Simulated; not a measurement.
Computed with an electronic-structure code, DFT PBE, scalar-relativistic, plane waves, PAW. Settings: cutoff 420 eV, Γ-centred meshes spaced at most about 0.3 Å⁻¹, and about 0.25 Å⁻¹ or finer for metals (2π included), Gaussian smearing. No spin polarisation.

These are static total energies at zero pressure.

Two relaxed structures of Sn3TeO2:

A.

```
CELL_PARAMETERS angstrom
3.13092 0.00000 0.00000
0.00000 3.13092 0.00000
0.00000 0.00000 13.55541
ATOMIC_POSITIONS crystal
Sn 0.50000 0.50000 0.23238
Sn 0.50000 0.50000 0.50000
Sn 0.50000 0.50000 0.76762
Te 0.00000 0.00000 0.00000
O 0.00000 0.00000 0.29987
O 0.00000 0.00000 0.70013
```

B.

```
CELL_PARAMETERS angstrom
7.46658 0.00000 0.00000
-3.73329 6.46624 0.00000
0.00000 0.00000 3.07498
ATOMIC_POSITIONS crystal
Sn 0.50000 0.00000 0.00000
Sn 0.00000 0.50000 0.00000
Sn 0.50000 0.50000 0.00000
Te 0.00000 0.00000 0.50000
O 0.33333 0.66667 0.00000
O 0.66667 0.33333 0.00000
```

Task: Which form is favoured at zero pressure, and by what margin per atom?

Result: B is lower, by 15 meV/atom. A has space group P4/mmm (No. 123), 22.1 Å³/atom and no gap on its mesh; B has space group P6/mmm (No. 191), 24.7 Å³/atom and no gap. Counting O or Te atoms around Sn (for each partner element, those within 1.25 times its shortest distance or 1.15 times the sum of covalent radii, where it is the nearest in units of that sum or under 1.3; the shortest distance is added where it exceeds 1.18 times the sum of covalent radii; a slash parts the counts of unlike sites), A has Sn 4/8 from 3.5 Å and B has Sn 2. In A, Sn on a site of symmetry 4mm is surrounded by 4 O at 2.40 Å, 4 Sn at 3.13 Å and 1 Sn at 3.63 Å; Te is surrounded by 4 Te at 3.13 Å; O is surrounded by 4 Sn at 2.40 Å, 4 O at 3.13 Å and 4 Sn at 3.50 Å; 1 more site not described. In B, Sn has 2 O at 2.16 Å; Te has 2 Te at 3.07 Å; O is surrounded by 3 Sn at 2.16 Å. Both come from invented guesses. The lowest form computed isn't among them: it has space group P6/mmm (No. 191), 21.3 Å³/atom and lies 18 meV/atom below the best shown.

For metals, differences of a few meV/atom aren't resolved. Weakly bound directions are ill-defined at this level, which has no dispersion term (P4/mmm), and this can change margins and order among such cells. Spin–orbit coupling, which can matter for Te, is left out. Cells relaxed within their symmetry can be saddle points. Some structure types and database cells were kept out of the candidates from the start, so a known form may be missing.
